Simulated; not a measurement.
## Calculated electric field gradients for AlP under strain

The cell is a COD entry, relaxed with PBE at fixed cell and then changed (z compressed by 2 %, ions relaxed).

```
CELL_PARAMETERS angstrom
0.00000 2.71000 2.65580
2.71000 0.00000 2.65580
2.71000 2.71000 0.00000
ATOMIC_POSITIONS crystal
Al 0.00000 0.00000 0.00000
P 0.25000 0.25000 0.25000
```

Atom numbers follow the list; atoms alike are taken as one site, whose name carries the number of the first.

Method: Kohn–Sham DFT, PBE, plane waves and PAW, scalar-relativistic, 420 eV cutoff, Γ-centred 14×14×14 k-points, Fermi–Dirac smearing 0.02 eV.

Conventions: |V_zz| ≥ |V_yy| ≥ |V_xx|, η = (V_xx − V_yy)/V_zz, C_Q = eQV_zz/h.

Al-27: I = 5/2, Q = 146.6 mb. Nuclear quadrupole moments: year-2017 set (Pyykkö).

```tsv
site	atoms (order as listed)	first shell	V_zz (10²¹ V/m²)	η	C_Q (MHz)
Al	1	4 P at 2.33 Å	0.18	0.00	0.630
P	2	4 Al at 2.33 Å	-0.23	0.00	–
```

An axis of threefold or higher order runs through Al and P, so V_zz lies along it and η is zero.

P has no stable isotope with a ground-state quadrupole moment in the table, so no C_Q is given.

At this changed cell the PBE pressure is 6 GPa.

Run time: the run behind this (2 atoms in its input) took 13 s of wall time on one thread of Intel Xeon Platinum 8259CL (Skylake/Cascade Lake), with a peak memory of 0.5 GiB. The command was `dft run input.yaml --threads 1 --pin off --max-ram 3072MiB --backend cpu --events-out ev --progress --plain --runs-dir out`. The host was shared, and the program was a development build.
